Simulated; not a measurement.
Molecular dynamics on a 1×1×1 supercell (4 atoms) of MgZnO₂ (ordering on rocksalt), relaxed with r2SCAN. Forces come from PBE: a Langevin thermostat at fixed volume, 1000 K, steps of 1 fs. Computed, non-magnetic; the trajectory is short and the cell small, so nothing here is a converged average. The structure comes from a prototype and may be hypothetical.

```yaml
crystal:
  lattice:
    - [1.5003450392, 0.8662246123, 4.8749655303]
    - [-1.5003450392, 0.8662246123, 4.8749655303]
    - [0.0, -1.7324492245, 4.8749655303]
  atoms:
    - { symbol: Mg, position: [1.0, 0.0, 0.0] }
    - { symbol: Zn, position: [0.5, 0.5, 0.5] }
    - { symbol: O, position: [0.2522541059, 0.2522541059, 0.2522541059] }
    - { symbol: O, position: [0.7477458941, 0.7477458941, 0.7477458941] }
kpoints:
  mp_grid: { grid: [6, 6, 6] }
hamiltonian:
  xc: pbe
scf:
  occupations: { method: fermi_dirac, width: 0.086 }
md:
  ensemble: nvt_langevin
  temperature: 1000
  timestep: 1.0
  n_steps: 40
  initial_velocities: maxwell_boltzmann
  seed: 9667
```

Command: `dft run input.yaml --threads 4 --pin off --max-ram 3686MiB --backend cpu --events-out ev --progress --plain --runs-dir out`. It took 66 s on 4 threads of Arm Neoverse V1, on a shared host; peak host memory 0.47 GiB.

```csv
step,t (fs),T (K),free energy F from step 0 (meV/atom),kinetic energy (meV/atom),largest force (eV/Å)
0,0,750,0.0,96.9,0.12
1,1,786,0.9,101.6,0.28
2,2,886,2.9,114.5,0.44
3,3,941,6.0,121.7,0.61
4,4,887,9.9,114.7,0.75
5,5,776,14.5,100.3,0.89
6,6,749,19.6,96.9,1.01
7,7,840,25.5,108.5,1.13
8,8,797,32.5,103.0,1.27
9,9,744,40.1,96.2,1.40
10,10,759,48.3,98.1,1.52
11,11,833,56.9,107.7,1.63
12,12,695,65.5,89.8,1.73
13,13,615,73.9,79.5,1.83
14,14,551,81.5,71.3,1.92
15,15,531,88.2,68.7,1.98
16,16,485,94.0,62.7,2.02
17,17,339,98.6,43.8,2.05
18,18,429,102.2,55.5,2.08
19,19,449,105.6,58.1,2.10
20,20,453,107.8,58.5,2.11
21,21,486,109.0,62.8,2.10
22,22,520,110.0,67.3,2.06
23,23,540,110.7,69.8,2.00
24,24,470,110.9,60.8,1.92
25,25,490,110.5,63.3,1.83
26,26,501,109.3,64.7,1.74
27,27,533,107.3,68.9,1.80
28,28,458,105.3,59.1,1.84
29,29,469,103.4,60.6,1.87
30,30,482,100.8,62.4,1.88
31,31,532,97.6,68.8,1.85
32,32,709,93.3,91.6,1.79
33,33,704,88.3,91.0,1.71
34,34,778,83.5,100.5,1.61
35,35,863,79.0,111.5,1.53
36,36,967,75.3,125.0,1.46
37,37,1130,71.8,146.1,1.39
38,38,1238,69.1,160.0,1.35
39,39,1275,67.4,164.8,1.33
40,40,1211,66.3,156.6,1.32
```

The temperature starts at 750 K, is lowest at step 17 (339 K, 17 fs) and ends at 1211 K. The atoms start on their lattice sites with kinetic energy alone, so much of it first passes into potential energy. The first value is 3/4 of the setting, since velocities are drawn without the motion of the centre of mass and T is counted over all atoms. By the last step the atoms have moved 0.15 Å in the root mean square, the drift of the whole cell taken out, 0.22 Å at most.

Positions (Å) and forces (eV/Å) at step 40:
```
Mg   1.591   0.683   4.911     0.673  -0.079  -0.579
Zn  -0.056  -0.005   7.279     0.237  -0.583   1.152
O    0.156  -0.174   3.834    -0.433  -0.059  -1.244
O    0.199  -0.241  10.919    -0.477   0.721   0.672
```
